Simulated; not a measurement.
Computed with DFT PBE, scalar-relativistic, plane waves, PAW. Settings: cutoff 420 eV, Γ-centred meshes spaced at most about 0.3 Å⁻¹, and about 0.25 Å⁻¹ or finer for metals (2π included), Gaussian smearing. No spin polarisation.

These are static total energies at zero pressure.

Two relaxed structures of Zr2Zn2N:

A. Space group P-3m1 (No. 164), trigonal, a = 3.263 Å, c = 8.887 Å. Zr has 3 N at 2.26 Å, 3 Zn at 2.92 Å and 9 Zr at 3.14–3.26 Å; Zn is surrounded by 3 Zn at 2.68 Å, 3 Zr at 2.92 Å and 6 Zn at 3.26 Å; around N lie 6 Zr at 2.26 Å.

B. Space group Cmmm (No. 65), orthorhombic, a = 6.445 Å, b = 7.755 Å, c = 3.176 Å. Zr has 2 N at 2.20 Å, 8 Zn at 2.91–3.06 Å, 3 Zr at 3.05–3.18 Å and 1 Zr at 3.40 Å; Zn has 1 N at 2.13 Å, 8 Zr at 2.91–3.06 Å and 4 Zn at 3.18–3.25 Å; around N lie 2 Zn at 2.13 Å and 4 Zr at 2.20 Å.

Question: Which would you expect to be lower, and how large is the difference?

Answer: A is lower, by 100 meV/atom. A has space group P-3m1 (No. 164), 16.4 Å³/atom and no gap on its mesh; B has space group Cmmm (No. 65), 15.9 Å³/atom and no gap. Counting Zn or Zr atoms around N (for each partner element, those within 1.25 times its shortest distance or 1.15 times the sum of covalent radii, where it is the nearest in units of that sum or under 1.3; a plus sign parts groups by distance over the sum of covalent radii), A has N 6 and B has N 4+2. The lower one is the more open, so pressure narrows the difference. Both come from invented guesses.

Cells relaxed within their symmetry can be saddle points.
